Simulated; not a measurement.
A 6-atom cell of TiO₂ built on tetragonal HfO2 (relaxed group P4_2/nmc) at its r2SCAN geometry, run at 2 levels of theory. Values at 0 K without nuclear motion; spin polarisation is off, and the phase may be a hypothetical one.

The r2SCAN input:
```yaml
crystal:
  lattice:
    - [3.3671529609, 0.0, 0.0]
    - [0.0, 3.3671529609, 0.0]
    - [0.0, 0.0, 5.2051742126]
  atoms:
    - { symbol: Ti, position: [0.5, 0.5, 0.5] }
    - { symbol: Ti, position: [0.0, 0.0, 0.0] }
    - { symbol: O, position: [0.0, 0.5, 0.6626422325] }
    - { symbol: O, position: [0.5, 0.0, 0.8373577675] }
    - { symbol: O, position: [0.5, 0.0, 0.3373577675] }
    - { symbol: O, position: [0.0, 0.5, 0.1626422325] }
kpoints:
  mp_grid: { grid: [8, 8, 6] }
  band_path:
    path:
      - [0.0, 0.0, 0.0]
      - [0.0, 0.5, 0.0]
      - [0.5, 0.5, 0.0]
      - [0.0, 0.0, 0.5]
      - [0.0, 0.5, 0.5]
      - [0.5, 0.5, 0.5]
      - [0.0, 0.0, 0.479167]
    npoints: 1
hamiltonian:
  xc: r2scan
scf:
  occupations: { method: fixed }
  n_extra_bands: 5
output:
  forces: true
  stress: true
  eigenvalues: true
```

Main results, then, where recorded, the levels near the gap in eV from the Fermi energy (columns number the bands from 0), one row a point of the path (Γ, X, M, Z, R, A, Γ–Z (0.96)):
```
Crystal: 6 atoms, lattice volume = 59.015 Å³
Symmetry: 16 space group operations
Space group: P42/nmc (ITA 137)
```
```
Basis set: ecut = 500 eV, 1507 PW (Γ)
k-points: 60 of 384
SCF 1 converged in 8 iterations: F = -7291.935346 eV  dr2 = 7.34e-8
Free energy (F): -7291.935346 eV
Fermi energy:    9.556958 eV
--- Forces (eV/Å), atoms counted from 1 ---
  atom   1  Ti      0.00000      0.00000      0.00000
  atom   2  Ti      0.00000      0.00000      0.00000
  atom   3  O       0.00000      0.00000      0.00044
  atom   4  O       0.00000      0.00000    -0.00044
  atom   5  O       0.00000      0.00000    -0.00044
  atom   6  O       0.00000      0.00000      0.00044
--- Stress (GPa, compression-positive) ---
        0.008115       0.000000       0.000000
        0.000000       0.008115       0.000000
        0.000000       0.000000       0.014276
  P = ⅓ Tr σ = 0.0102 GPa (0.102 kbar)
```
```tsv
band_19	band_20	band_21	band_22	band_23	band_24	band_25	band_26
-2.181	-2.015	-0.440	-0.031	-0.031	2.938	3.365	3.815
-2.264	-1.381	-1.381	-0.338	-0.338	3.294	3.294	4.212
-1.528	-1.111	-1.111	-0.612	-0.612	3.192	3.192	3.876
-2.613	-1.592	-1.592	0.000	0.000	3.147	3.147	4.331
-1.937	-1.876	-1.876	-0.681	-0.681	3.186	3.186	3.888
-2.086	-2.086	-2.086	-0.340	-0.340	3.534	3.534	4.138
-2.484	-1.594	-1.594	0.000	0.000	3.133	3.161	4.298
```

r2SCAN gives an indirect gap of 2.94 eV, from Z to Γ; the least direct gap is 2.97 eV at Γ.

**Question.** In the first input these blocks are replaced (the band path and keys that only write files left aside):
```yaml
kpoints:
  mp_grid: { grid: [4, 4, 4] }
hamiltonian:
  xc: pbe0
```
What comes out?

**Answer.**
```
Basis set: ecut = 420 eV, 1137 PW (Γ)
k-points: 18 of 64
SCF 1 stopped early in 4 iterations: F = -7276.649050 eV  dr2 = 3.67e-4
Exchange kernel: α = 0.2500, full range, Wigner–Seitz truncation, v(0) = 8140.8559 eV·Å³, q-mesh 4×4×4
SCF 2 stopped early in 7 iterations: F = -7275.895192 eV  dr2 = 6.55e-6
hybrid outer 1: dexx = +7.713e-2 eV, tail = 2.18e-4 eV
SCF 3 converged in 8 iterations: F = -7275.894839 eV  dr2 = 8.47e-10
hybrid outer 2: dexx = +1.668e-5 eV, tail = 1.20e-7 eV, Δε = 8.37e-3 eV, ΔF = 1.51e-2 eV/Å
SCF 4 converged in 2 iterations: F = -7275.894841 eV  dr2 = 4.93e-9
hybrid outer 3: dexx = +1.437e-8 eV, tail = 1.19e-8 eV, Δε = 2.22e-4 eV, ΔF = 1.01e-4 eV/Å
Free energy (F): -7275.894841 eV
Fermi energy:    8.571268 eV
--- Forces (eV/Å), atoms counted from 1 ---
  atom   1  Ti      0.00000      0.00000      0.00000
  atom   2  Ti      0.00000      0.00000      0.00000
  atom   3  O       0.00000      0.00000    -0.17291
  atom   4  O       0.00000      0.00000      0.17291
  atom   5  O       0.00000      0.00000      0.17291
  atom   6  O       0.00000      0.00000    -0.17291
--- Stress (GPa, compression-positive) ---
       -3.651899       0.000000       0.000000
        0.000000      -3.651899       0.000000
        0.000000       0.000000      -1.992224
  P = ⅓ Tr σ = -3.0987 GPa (-30.987 kbar)
```
```tsv
band_19	band_20	band_21	band_22	band_23	band_24	band_25	band_26
-2.363	-2.156	-0.501	-0.035	-0.035	4.811	5.350	5.845
-2.443	-1.477	-1.477	-0.384	-0.384	5.241	5.241	6.220
-1.647	-1.196	-1.196	-0.642	-0.642	5.196	5.196	5.726
-2.861	-1.765	-1.765	0.000	0.000	5.074	5.074	6.414
-2.109	-2.038	-2.038	-0.761	-0.761	5.136	5.136	5.853
-2.271	-2.271	-2.271	-0.318	-0.318	5.538	5.538	6.056
-2.721	-1.767	-1.767	0.000	0.000	5.056	5.092	6.379
```
PBE0 gives an indirect gap of 4.81 eV, from Z to Γ; the least direct gap is 4.85 eV at Γ. With the atoms held, the mean pressure is -3.1 GPa (compression positive). The stress of a hybrid is loosely converged here.

Small level splittings and stresses of the hybrids carry the error of their coarser meshes.

Totals of different functionals can't be compared.

The meshes of the hybrids are coarse, so their gaps aren't converged to the digits shown.

Wall-clock times with 6 atoms in the input: PBE band structure, 2.9 s on 2 threads; r2SCAN single point, 5.6 s on 2 threads; PBE relaxation, 16 s on 2 threads; r2SCAN relaxation, 18 s on 2 threads; PBE0 single point, 22 s on one NVIDIA H100 GPU, with 2 threads. They ran on 2 threads of AMD EPYC 7R13 (Zen 3), plus one NVIDIA H100 GPU for one of the runs. This isn't a like-for-like benchmark. The hosts were shared, and the program was a development build.
